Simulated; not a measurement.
**What a trial cell of Al3Se relaxes into**

Level of theory: DFT PBE, scalar-relativistic, plane waves, PAW. Cutoff 420 eV, Γ-centred k mesh, Gaussian smearing, no spin polarisation in the final step.

Al3Se was placed on the TiAl3 (D0_22) structure type (I4/mmm, No. 139), with Se in place of Ti, at a guessed volume.

```yaml
crystal:
  lattice:
    - [-2.00047, 2.00047, 4.46859]
    - [2.00047, -2.00047, 4.46859]
    - [2.00047, 2.00047, -4.46859]
  atoms:
    - { symbol: Al, position: [0.50000, 0.50000, 0.00000] }
    - { symbol: Al, position: [0.25000, 0.75000, 0.50000] }
    - { symbol: Al, position: [0.75000, 0.25000, 0.50000] }
    - { symbol: Se, position: [0.00000, 0.00000, 0.00000] }
```

Cell and atoms relax at zero pressure; the relaxation can't lower the symmetry of the start.

The zero of energy is the elements' standard structures at the same level; no fitted shifts are applied.

Task: What does it relax into?

Result: It keeps I4/mmm (No. 139). The result has the TiAl3 (D0_22) structure. Conventional cell: a = 3.971 Å, c = 9.625 Å. Al on Wyckoff site b (1 atom of the primitive cell) is coordinated by 4 Se at 2.81 Å and 8 Al at 3.12 Å; Al on Wyckoff site d (2 atoms of the primitive cell) is coordinated by 4 Al at 2.81 Å, 4 Al at 3.12 Å and 4 Se at 3.12 Å; Se has 4 Al at 2.81 Å and 8 Al at 3.12 Å.

```xyz
4
Lattice="-1.9856 1.9856 4.8126 1.9856 -1.9856 4.8126 1.9856 1.9856 -4.8126" Properties=species:S:1:pos:R:3 pbc="T T T"
Al    0.0000    0.0000    4.8126
Al    1.9856    0.0000    2.4063
Al    0.0000    1.9856    2.4063
Se    0.0000    0.0000    0.0000
```

Task: What are its volume, energy, density and gap?

Result: The volume per atom is 18.97 Å³, the density is 3.50 g/cm³ and the energy over the elements is 0.09 eV/atom. The gap on the 16×16×16 mesh is 0 eV (a metal).

The final run used a 16×16×16 mesh on its 4-atom cell and 0.10 eV smearing. The k mesh leaves about 4 meV/atom of noise in metals. A structure relaxed within its symmetry needn't be a true minimum. The steps took roughly 4 core-minutes in all.